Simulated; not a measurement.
Method: DFT PBE, scalar-relativistic, plane waves, PAW. All cells share a 420 eV cutoff and Γ-centred k meshes spaced about 0.3 Å⁻¹ or finer (0.25 for metals, 2π included). No spin polarisation.

Temperature and zero-point effects are left out.

Two forms of KNaHCl were relaxed alike.

1.

```yaml
crystal:
  lattice:
    - [2.16942, -6.92313, 0.00000]
    - [2.16942, 6.92313, 0.00000]
    - [0.00000, 0.00000, 6.58902]
  atoms:
    - { symbol: K, position: [0.11944, 0.88056, 0.25000] }
    - { symbol: K, position: [0.88056, 0.11944, 0.75000] }
    - { symbol: Na, position: [0.40002, 0.59998, 0.25000] }
    - { symbol: Na, position: [0.59998, 0.40002, 0.75000] }
    - { symbol: H, position: [0.50000, 0.50000, 0.00000] }
    - { symbol: H, position: [0.50000, 0.50000, 0.50000] }
    - { symbol: Cl, position: [0.78722, 0.21278, 0.25000] }
    - { symbol: Cl, position: [0.21278, 0.78722, 0.75000] }
```

2.

```yaml
crystal:
  lattice:
    - [3.93393, 0.00000, 0.00000]
    - [0.00000, 1.88763, 6.42285]
    - [0.00000, -1.88763, 6.42285]
  atoms:
    - { symbol: K, position: [0.00000, 0.88858, 0.88858] }
    - { symbol: Na, position: [0.50000, 0.16765, 0.16765] }
    - { symbol: H, position: [0.50000, 0.33693, 0.33693] }
    - { symbol: Cl, position: [0.00000, 0.60684, 0.60684] }
```

**Question.** Which would you expect to be lower, and how large is the difference?

**Answer.** Cell 2 is lower, by 4 meV/atom. Cell 1 has space group Cmcm (No. 63), 24.7 Å³/atom and a gap of 3.34 eV on its mesh; cell 2 has space group Amm2 (No. 38), 23.8 Å³/atom and a gap of 3.47 eV. The shortest distance is 2.15 Å (Na–H) in cell 1 and 2.17 Å (Na–H) in cell 2. The denser one is the lower, and pressure would at first widen the difference. In cell 1, around K lie 2 Cl at 3.18 Å, 4 H at 3.19 Å, 2 Cl at 3.54 Å and 7 Na at 3.73–3.95 Å; Na is surrounded by 2 H at 2.15 Å, 2 Cl at 2.67 Å and 7 K at 3.73–3.95 Å; H has 2 Na at 2.15 Å and 4 K at 3.19 Å; Cl has 2 Na at 2.67 Å, 2 K at 3.18 Å and 2 K at 3.54 Å. In cell 2, K has 4 H at 2.81 Å, 2 Cl at 3.38 Å, 1 Cl at 3.62 Å, 4 K at 3.78–3.93 Å and 6 Na at 3.94–4.09 Å; Na is surrounded by 1 H at 2.17 Å, 4 Cl at 2.84 Å, 4 Na at 3.78–3.93 Å and 6 K at 3.94–4.09 Å; around H lie 1 Na at 2.17 Å and 4 K at 2.81 Å; Cl is surrounded by 4 Na at 2.84 Å. Both come from trial cells of a structure search, whose lowest cell (Pmmn, 24.1 Å³/atom) lies 35 meV/atom below the lower of the two.

Kohn–Sham gaps at this level usually fall short of measured ones. With hydrogen, zero-point motion can shift such differences by 10 meV/atom or more. Cells relaxed within their symmetry can be saddle points. Some candidate types were left out of the draw beforehand, so a known form may be missing.

Timing: 3 of the runs behind this (PBE cell relaxation; inputs of 4 to 8 atoms) took 41 to 60 s of wall time each, on one thread of Arm Neoverse V1. Launch command: `dft run input.yaml --threads 1 --pin off --max-ram 2560MiB --backend cpu --events-out ev --progress --plain --runs-dir out`. The hosts were shared, and the program was a development build.
